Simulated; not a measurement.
Theory: DFT PBE, scalar-relativistic, plane waves, PAW. All cells share a 420 eV cutoff and Γ-centred k meshes spaced at most about 0.3 Å⁻¹ (about 0.25 or finer for metals, 2π included). No spin polarisation.

All energies are static (0 K, no zero-point motion).

Two forms of Zn₂Pb₃ were relaxed alike.

A.

```yaml
crystal:
  lattice:
    - [5.39787, 0.00000, 0.00000]
    - [-2.69893, 4.67469, 0.00000]
    - [0.00000, 0.00000, 5.70461]
  atoms:
    - { symbol: Zn, position: [0.33333, 0.66667, 0.00000] }
    - { symbol: Zn, position: [0.66667, 0.33333, 0.00000] }
    - { symbol: Pb, position: [0.00000, 0.00000, 0.00000] }
    - { symbol: Pb, position: [0.33333, 0.66667, 0.50000] }
    - { symbol: Pb, position: [0.66667, 0.33333, 0.50000] }
```

B.

```yaml
crystal:
  lattice:
    - [4.92478, 0.00000, 0.00000]
    - [-2.46239, 4.26498, 0.00000]
    - [0.00000, 0.00000, 6.55663]
  atoms:
    - { symbol: Zn, position: [0.33333, 0.66667, 0.18854] }
    - { symbol: Zn, position: [0.66667, 0.33333, 0.81146] }
    - { symbol: Pb, position: [0.00000, 0.00000, 0.00000] }
    - { symbol: Pb, position: [0.33333, 0.66667, 0.66360] }
    - { symbol: Pb, position: [0.66667, 0.33333, 0.33640] }
```

Question: Which form is favoured at zero pressure, and by what margin per atom?

Answer: B is lower, by 107 meV/atom. A has space group P6/mmm (No. 191), 28.8 Å³/atom and no gap on its mesh; B has space group P-3m1 (No. 164), 27.5 Å³/atom and no gap. Counting all near atoms (those within 1.25 times the shortest distance at each site; a plus sign parts nearer from farther groups; a slash parts the counts of unlike sites), A has Zn 8, Pb 5/6 and B has Zn 7+1, Pb 4+7/6+6. The denser one is the lower, and pressure would at first widen the difference. Even the lower one lies +0.14 eV/atom against the reference forms of the elements (uncorrected), so neither is stable at this level. In A, Zn is surrounded by 2 Pb at 2.85 Å, 3 Pb at 3.12 Å and 3 Zn at 3.12 Å; around Pb on a site of symmetry 6/mmm lie 6 Zn at 3.12 Å; Pb on a site of symmetry -6m2 is surrounded by 2 Zn at 2.85 Å and 3 Pb at 3.12 Å. In B, around Zn lie 7 Pb at 3.00–3.11 Å, 1 Pb at 3.44 Å and 3 Zn at 3.77 Å; Pb on a site of symmetry -3m is surrounded by 6 Zn at 3.10 Å and 6 Pb at 3.60 Å; Pb on a site of symmetry 3m has 4 Zn at 3.00–3.11 Å, 1 Zn at 3.44 Å and 6 Pb at 3.56–3.60 Å. Both come from invented guesses.

Spin–orbit coupling, which can matter for Pb, is left out. Cells relaxed within their symmetry can be saddle points.
